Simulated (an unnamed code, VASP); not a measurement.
**Two plane-wave programs on HfB4**

```
Hf B
1.0
     3.13811    0.00000    0.00000
    -1.56906    2.71769    0.00000
     0.00000    0.00000    6.29934
Hf B
1 4
Cartesian
  0.0000 0.0000 0.0000
  0.0000 1.8118 4.6797
  1.5691 0.9059 4.6797
  0.0000 1.8118 1.6197
  1.5691 0.9059 1.6197
```

Alike in both runs: task relaxation of cell and atoms; functional PBE; dispersion D3(BJ); k mesh 6 × 6 × 4; occupations gaussian, width 0.1 eV; no spin polarisation.

|  | VASP | unnamed code |
| --- | --- | --- |
| version | VASP 6.6.1 | unnamed code |
| potentials or method | VASP PAW PBE potentials, release 64 (Hf_pv, B) | scalar-relativistic, plane waves, PAW |
| plane-wave cutoff (eV) | 600 | 420 |
| valence electrons in the cell | 22 | 38 |

VASP gave:

| Item | Value |
| --- | --- |
| gap on the k mesh at the Fermi level, each at its own relaxed structure (eV) | none |
| relaxed volume (Å³/atom) | 8.74 |
| relaxed cell length with the largest relative difference (Å) | 3.091 |
| energy change over the relaxation (meV/atom) | -362 |

Question: Estimate the unnamed code's values.

Answer: gap on the k mesh at the Fermi level, each at its own relaxed structure (eV): none; relaxed volume (Å³/atom): 8.75; relaxed cell length with the largest relative difference (Å): 3.092; energy change over the relaxation (meV/atom): -362.

A gap of «none» marks a metal or a gap that the smearing closes. The two sets of potentials don't hold the same shells in valence.

Caveats: the k mesh is coarse (spacing up to 0.39 Å⁻¹), so the values aren't converged; the volume moved by over 15 %. The runs have no spin-orbit coupling, so splittings on Hf are missing.

How long it took:

- unnamed code: 18 s of wall time on 1 thread of an Intel Xeon Platinum 8375C (Ice Lake), started by `dft run input.yaml --threads 1 --pin off --max-ram 2048MiB --backend cpu --events-out ev --progress --plain --runs-dir out`.

Each time is that of a single run on a shared host, so it is rough. The unnamed code's time covers its whole relaxation, of 11 steps. The unnamed code was a development build. These times show the scale of the cost.
